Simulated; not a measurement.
Method: DFT PBE, scalar-relativistic, plane waves, PAW. Settings: cutoff 420 eV, Γ-centred meshes spaced at most about 0.3 Å⁻¹ (2π included), Gaussian smearing. No spin polarisation.

All energies are static (0 K, no zero-point motion).

Compare these two cells of ZrH₂Cl₄, each relaxed at this level.

1.

```xyz
7
Lattice="-2.6151 2.6151 6.6668 2.6151 -2.6151 6.6668 2.6151 2.6151 -6.6668" Properties=species:S:1:pos:R:3 pbc="T T T"
Zr    0.0000    0.0000    0.0000
H     0.0000    0.0000    6.2957
H     0.0000    0.0000    7.0379
Cl    0.0000    0.0000    2.3637
Cl    0.0000    0.0000   10.9699
Cl    0.0000    2.6151    0.0000
Cl    2.6151    0.0000    0.0000
```

2.

```xyz
7
Lattice="-1.9030 4.7918 5.5722 1.9030 -4.7918 5.5722 1.9030 4.7918 -5.5722" Properties=species:S:1:pos:R:3 pbc="T T T"
Zr    0.0000    0.0000    0.0000
H     1.9030    0.0000    5.1965
H     0.0000    4.7918    0.3757
Cl    0.0000    0.0000    8.7678
Cl    0.0000    0.0000    2.3767
Cl    0.0000    3.0679    5.5722
Cl    1.9030    1.7238    0.0000
```

Question: Which is lower in energy, and by how much?

Answer: Cell 2 is lower, by 132 meV/atom. Cell 1 has space group I4/mmm (No. 139), 26.1 Å³/atom and a gap of 1.93 eV on its mesh; cell 2 has space group Immm (No. 71), 29.0 Å³/atom and a gap of 2.12 eV. Counting Cl or H atoms around Zr (for each partner element, those within 1.25 times its shortest distance or 1.15 times the sum of covalent radii, where it is the nearest in units of that sum or under 1.3), cell 1 and cell 2 both have Zr 6. Cell 1 and cell 2 both hold H–H pairs as short as in free H₂ molecules. Both come from invented guesses. The lowest form computed isn't among them: it has space group P2/c (No. 13), 34.7 Å³/atom and lies 54 meV/atom below the best shown.

Weakly bound directions are ill-defined at this level, which has no dispersion term (I4/mmm, Immm), and this can change margins and order among such cells. Kohn–Sham gaps at this level usually fall short of measured ones. With hydrogen, zero-point motion can shift such differences by 10 meV/atom or more. Cells relaxed within their symmetry can be saddle points. Some structure types and database cells were kept out of the candidates from the start, so a known form may be missing.
